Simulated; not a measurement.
Relaxing BaMnF4

These are results of DFT PBEsol, scalar-relativistic, plane waves, PAW, not measurements. Cutoff 420 eV, Γ-centred k mesh, Gaussian smearing, collinear spin, first started from parallel moments.

The start puts BaMnF4 on the sites of a reported MgInCu4 cell (F-43m, No. 216), with Ba in place of Mg, Mn in place of In, F in place of Cu, at a guessed volume.

```
Ba Mn F
1.0
     0.00000    3.59585    3.59585
     3.59585    0.00000    3.59585
     3.59585    3.59585    0.00000
Ba Mn F
1 1 4
Direct
  0.00000 0.00000 0.00000
  0.75000 0.75000 0.75000
  0.37500 0.87500 0.37500
  0.37500 0.37500 0.87500
  0.37500 0.37500 0.37500
  0.87500 0.37500 0.37500
```

Cell and atoms relax at zero pressure; the relaxation can't lower the symmetry of the start. After a coarse first stage the cell is made exact in the group found at 0.06 Å.

Energies over the elements count from the elements' standard structures at the same level (F₂ as a molecule), with no empirical corrections.

Task: Which crystal results?

Result: It keeps F-43m (No. 216). Conventional cell: a = 6.781 Å. Around Ba lie 12 F at 2.81 Å and 4 Mn at 2.94 Å; around Mn lie 12 F at 2.81 Å and 4 Ba at 2.94 Å; F has 6 F at 2.39–2.41 Å, 3 Mn at 2.81 Å and 3 Ba at 2.81 Å.

Space group F-43m (No. 216). a = 6.781 Å, b = 6.781 Å, c = 6.781 Å, α = 90.00°, β = 90.00°, γ = 90.00°
| atom | site | symmetry | x | y | z |
| --- | --- | --- | --- | --- | --- |
| Ba | 4a | -43m | 0.0000 | 0.0000 | 0.0000 |
| Mn | 4c | -43m | 0.2500 | 0.2500 | 0.2500 |
| F | 16e | .3m | 0.6246 | 0.1246 | 0.1246 |

Task: What are its volume, energy, gap and moment?

Result: The volume per atom is 12.99 Å³ and the density is 5.71 g/cm³. The energy over the elements is -1.50 eV/atom. The gap on the 10×10×10 mesh is 0 eV (a metal), the net moment per atom is 0.83 μB and the largest site moment is 4.49 μB.

The final run used a 10×10×10 mesh on its 6-atom cell and 0.10 eV smearing. For metals, differences of a few meV/atom aren't resolved. A structure relaxed within its symmetry needn't be a true minimum. The steps took roughly 2.2 core-minutes in all.